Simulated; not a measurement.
All numbers below come from DFT PBE, scalar-relativistic, plane waves, PAW. All cells share a 420 eV cutoff and Γ-centred k meshes spaced at most about 0.3 Å⁻¹ (about 0.25 or finer for metals, 2π included). No spin polarisation.

All energies are static (0 K, no zero-point motion).

Question: Which of these relaxed structures of SrAl₂O₂ is the lowest in energy?
A. Space group I4/mmm (No. 139), tetragonal, a = 3.952 Å, c = 12.334 Å. Sr has 2 O at 2.98 Å; around Al lie 4 O at 1.98 Å; O has 4 Al at 1.98 Å, 4 O at 2.80 Å and 1 Sr at 2.98 Å.
B. Space group I4/mmm (No. 139), tetragonal, a = 3.531 Å, c = 14.102 Å. Sr has 4 Sr at 3.53 Å, 8 Al at 3.67 Å and 8 O at 3.94 Å; around Al lie 4 O at 1.95 Å, 4 Al at 3.01 Å, 4 Al at 3.53 Å and 4 Sr at 3.67 Å; O is surrounded by 4 Al at 1.95 Å, 4 O at 2.50 Å, 4 O at 3.53 Å and 4 Sr at 3.94 Å.
C. Space group P4/mmm (No. 123), tetragonal, a = 3.793 Å, c = 6.999 Å. Around Sr lie 4 O at 2.68 Å; Al has 2 O at 1.90 Å; O on its first site is surrounded by 4 Al at 1.90 Å; O on its second site has 4 Sr at 2.68 Å.
D. Space group P-3m1 (No. 164), trigonal, a = 3.053 Å, c = 8.336 Å. Around Sr lie 6 O at 2.69 Å and 6 Sr at 3.05 Å; Al is surrounded by 3 O at 2.04 Å; O is surrounded by 3 Al at 2.04 Å and 3 Sr at 2.69 Å.

Answer: B. The next of these, D, lies 0.30 eV/atom higher. Counting O atoms around Al and Sr (those within 1.25 times the shortest such distance or 1.15 times the sum of covalent radii; the shortest distance is added where it is long for a bond): B has Sr 8 from 3.9 Å, Al 4; D has Sr 6, Al 3; A has Sr 2, Al 4; C has Sr 4, Al 2. All come from invented guesses. The lowest form computed isn't among them: it has space group Cmmm (No. 65), 17.3 Å³/atom and lies 33 meV/atom below the best shown.

A magnetic state wasn't ruled out in cells without spin, among them I4/mmm at 17.6 Å³/atom, P-3m1, I4/mmm at 19.3 Å³/atom, P4/mmm. Cells relaxed within their symmetry can be saddle points. Some types were kept out of the candidates beforehand, so the set may lack a known form.
